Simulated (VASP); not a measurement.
# Si3O8 (a cell with a defect) in VASP: a series of runs, part 2 of 2

VASP 6.6.1. The steps go on from the part before.

## Step 3: Single point, PBE

INCAR

```
SYSTEM = Si3O8
PREC = Accurate
ENCUT = 520
EDIFF = 1E-6
ISMEAR = -1
SIGMA = 0.05
LREAL = .FALSE.
LASPH = .TRUE.
NELM = 100
ALGO = Fast
ISIF = 2
LWAVE = .FALSE.
LCHARG = .FALSE.
GGA = PE
NBANDS = 41
```

KPOINTS

```
Automatic mesh
0
G
  4 4 2
  0 0 0
```

POSCAR

```
Si3O8
1.0
   -2.1892990000      2.2075930000      3.3618700000
    4.5355250000      0.0059860000      0.0989250000
    2.2012710000      6.9158030000     -3.5460690000
O Si
8 3
Direct
    0.3031500010      0.2947490291      0.0677124279
    0.8329894045      0.2885045380      0.5665260323
    0.2230361970      0.1421188077      0.4880623594
    0.7275145638      0.1264923013      0.9904132259
    0.0663088569      0.9765499210      0.8028667682
    0.5623342509      0.9632635558      0.3094975014
    0.3796496457      0.6000263011      0.6438617963
    0.9043193528      0.6302493438      0.1400617187
    0.0011486835      0.0086401961      0.9993957974
    0.5054054361      0.0021820666      0.5015001780
    0.6243823268      0.2590409915      0.1288477024
```

Potentials or basis: VASP PAW PBE potentials, release 64 (O, Si).

On the command line:

```sh
$ cat potpaw_PBE.64/O/POTCAR potpaw_PBE.64/Si/POTCAR > POTCAR
$ mpirun -np 1 vasp_std > vasp.out
```

OUTCAR:

```text
SYSTEM = Si3O8
   PREC = Accurate
   ENCUT = 520
   EDIFF = 1E-6
   ISMEAR = -1
   LREAL = .FALSE.
   LASPH = .TRUE.
   NELM = 100
   ISIF = 2
   GGA = PE

 ion  position               nearest neighbor table
   1  0.303  0.295  0.068-  11 1.60   9 1.60
   2  0.833  0.289  0.567-  10 1.65
   3  0.223  0.142  0.488-  10 1.67
   4  0.728  0.126  0.990-   9 1.57  11 1.58
   5  0.066  0.977  0.803-   9 1.68
   6  0.562  0.963  0.309-  11 1.63  10 1.65
   7  0.380  0.600  0.644-  10 1.72
   8  0.904  0.630  0.140-  11 1.60   9 1.66
   9  0.001  0.009  0.999-   4 1.57   1 1.60   8 1.66   5 1.68  11 2.82  11 2.82  11 2.91
  10  0.505  0.002  0.502-   2 1.65   6 1.65   3 1.67   7 1.72  11 2.90
  11  0.624  0.259  0.129-   4 1.58   1 1.60   8 1.60   6 1.63   9 2.82   9 2.82  10 2.90   9 2.91

  LATTYP: Found a triclinic cell.
 ALAT       =     4.7309418158
 B/A-ratio  =     0.9589227328
 C/A-ratio  =     1.9288470424
 COS(alpha) =     0.0021907010
 COS(beta)  =     0.4536825993
 COS(gamma) =     0.5123827041

  Lattice vectors:

 A1 = (   2.3462260000,   2.2135790000,   3.4607950000)
 A2 = (   4.5355250000,   0.0059860000,   0.0989250000)
 A3 = (   0.0119720000,   9.1233960000,  -0.1841990000)

Analysis of symmetry for initial positions (statically):
=====================================================================
 Subroutine PRICEL returns:
 Original cell was already a primitive cell.

 Routine SETGRP: Setting up the symmetry group for a
 triclinic supercell.

 Subroutine GETGRP returns: Found  1 space group operations
 (whereof  1 operations were pure point group operations)
 out of a pool of  2 trial point group operations.

The static configuration has the point symmetry C_1 .

Analysis of symmetry for dynamics (positions and initial velocities):
=====================================================================
 Subroutine PRICEL returns:
 Original cell was already a primitive cell.

[... 149 lines left out ...]
   LEPSILON=     F    determine dielectric tensor
   LRPA    =     F    only Hartree local field effects (RPA)
 non-spin polarized calculation
 RMM-DIIS sequential band-by-band and
  energy-cutoff  :      520.00
  volume of cell :      142.94
 maximum number of plane-waves:      3869
 NGX is ok and might be reduce to    36
   NGX = 17   NGY = 17   NGZ = 31

 number of electron      60.0000005 magnetization

 Free energy of the ion-electron system (eV)
  ---------------------------------------------------
  ext. energy  EPLUGINS =         0.00000000
  ---------------------------------------------------
  free energy    TOTEN  =       -72.03258901 eV

  energy without entropy =      -71.91406609  energy(sigma->0) =      -71.97332755

 E-fermi :   0.2124     XC(G=0):  -9.1092

 val. band max:        0.2111025312   @ k =   0.2500   0.2500   0.5000
 cond. band min:       0.2148659163   @ k =   0.5000   0.0000   0.5000
 fundamental gap:      0.0037633851
 Fermi energy:         0.2123912406

 k-point     1 :       0.0000    0.0000    0.0000
  band No.  band energies     occupation
      1     -19.8667      2.00000
      2     -18.3311      2.00000
      3     -17.8053      2.00000
      4     -17.6373      2.00000
      5     -17.3366      2.00000
      6     -16.1146      2.00000
[... 869 lines left out ...]
     40      10.8375      0.00000
     41      11.1477      0.00000

------------------------ aborting loop because EDIFF is reached ----------------------------------------

  FORCE on cell =-STRESS in cart. coord.  units (eV):
  Direction    XX          YY          ZZ          XY          YZ          ZX
  --------------------------------------------------------------------------------------
  -------------------------------------------------------------------------------------
  Total        4.0158832      4.2334213      5.9466954      0.8675237      3.1092514     -3.3241557
  in kB       45.0138920     47.4522682     66.6562968      9.7240419     34.8514881    -37.2603430
  external PRESSURE =      53.0408190 kB  Pullay stress =       0.0000000 kB

 VOLUME and BASIS-vectors are now :
 -----------------------------------------------------------------------------
  energy-cutoff  :      520.00
  volume of cell :      142.94
      direct lattice vectors                 reciprocal lattice vectors
    -2.189299000  2.207593000  3.361870000    -0.004934845  0.114043454  0.219352509
     4.535525000  0.005986000  0.098925000     0.217426397  0.002539706  0.139923541
     2.201271000  6.915803000 -3.546069000     0.001387057  0.108190367 -0.070140611

 POSITION                                       TOTAL-FORCE (eV/Angst)
 -----------------------------------------------------------------------------------
      0.82221      1.13928      0.80820         0.563825      0.318297      0.050795
      0.73193      5.75861      0.82000         0.028271      0.005134     -0.805058
      1.23065      3.86857     -0.96683        -0.172579      0.310432      1.009840
      1.16113      8.45632     -1.05375         0.022397     -1.733012     -0.458223
      6.05132      5.70470     -2.52749        -0.154073      0.571670     -0.701890
      3.81908      3.38760      0.88829         0.621176      0.646606     -0.468183
      3.30758      5.29453     -0.94749         1.058407     -0.324851      1.119571
      1.18700      2.96878      2.60588         0.987176      0.028410      0.788369
      2.23661      6.91421     -3.53921        -1.922883     -1.007215      1.253197
      0.00735      4.58402     -0.07903        -1.183089      0.564323     -1.345729
      0.09156      2.27102      1.66781         0.151372      0.620206     -0.442689
 -----------------------------------------------------------------------------------
    total drift:                               -0.000446      0.000337     -0.000530

  FREE ENERGIE OF THE ION-ELECTRON SYSTEM (eV)
  ---------------------------------------------------
  free  energy   TOTEN  =       -72.0325890089 eV

  energy  without entropy=      -71.9140660949  energy(sigma->0) =      -71.97332755
```

OSZICAR:

```text
N       E                     dE             d eps       ncg     rms          rms(c)
DAV:   1     0.351196848439E+03    0.35120E+03   -0.31762E+04  1640   0.134E+03
DAV:   2    -0.545384468458E+02   -0.40574E+03   -0.39656E+03  2108   0.307E+02
DAV:   3    -0.790753509076E+02   -0.24537E+02   -0.24249E+02  2000   0.789E+01
[... 18 lines left out ...]
RMM:  22    -0.720328757488E+02   -0.25438E-03   -0.42012E-04  1967   0.118E-01    0.322E-01
RMM:  23    -0.720325585511E+02    0.31720E-03   -0.16378E-04  1970   0.750E-02    0.773E-02
RMM:  24    -0.720326059496E+02   -0.47398E-04   -0.10314E-04  1975   0.499E-02    0.784E-02
RMM:  25    -0.720325903001E+02    0.15649E-04   -0.12679E-05  1890   0.205E-02    0.303E-02
RMM:  26    -0.720325882171E+02    0.20830E-05   -0.27091E-06  1537   0.904E-03    0.851E-03
RMM:  27    -0.720325890089E+02   -0.79171E-06   -0.73754E-07  1317   0.501E-03
   1 F= -.72032589E+02 E0= -.71973328E+02  d E =-.118523E+00
```

Run time: 1.9 min. Hardware: 1 thread of Intel Xeon 6975P-C (Granite Rapids), shared host; peak memory 0.29 GiB.

Results:

```
Free energy            : -72.0326 eV
Pressure               : 5.3 GPa
Largest force          : 2.506 eV/Å
Band gap on the k mesh : none (metal or under the smearing width)
```

Forces on the atoms (eV/Å):
```
O    0.564  0.318  0.051
O    0.028  0.005 -0.805
O   -0.173  0.310  1.010
O    0.022 -1.733 -0.458
O   -0.154  0.572 -0.702
O    0.621  0.647 -0.468
O    1.058 -0.325  1.120
O    0.987  0.028  0.788
Si  -1.923 -1.007  1.253
Si  -1.183  0.564 -1.346
Si   0.151  0.620 -0.443
```

Stress tensor (GPa, compression positive):
```
 4.50  0.97 -3.73
 0.97  4.75  3.49
-3.73  3.49  6.67
```

Levels at points of the mesh, in eV from the Fermi level:
```csv
k point,band 28,band 29,band 30,band 31,band 32,band 33
"(0.00, 0.00, 0.00)",-0.38,-0.20,-0.10,0.19,0.37,6.19
"(0.50, 0.00, 0.00)",-0.40,-0.34,-0.04,0.04,0.18,8.19
"(0.00, 0.50, 0.00)",-0.33,-0.26,-0.13,0.09,0.44,8.54
"(0.50, 0.50, 0.00)",-0.32,-0.16,-0.08,0.09,0.27,8.34
"(0.00, 0.00, 0.50)",-0.41,-0.21,-0.14,0.14,0.35,6.80
"(0.50, 0.00, 0.50)",-0.42,-0.37,0.00,0.11,0.22,8.23
"(0.00, 0.50, 0.50)",-0.37,-0.28,-0.17,0.06,0.43,8.49
"(0.50, 0.50, 0.50)",-0.32,-0.15,-0.01,0.11,0.31,8.27
```

Caveat: the k mesh is coarse (spacing up to 0.41 Å⁻¹), so the values aren't converged.
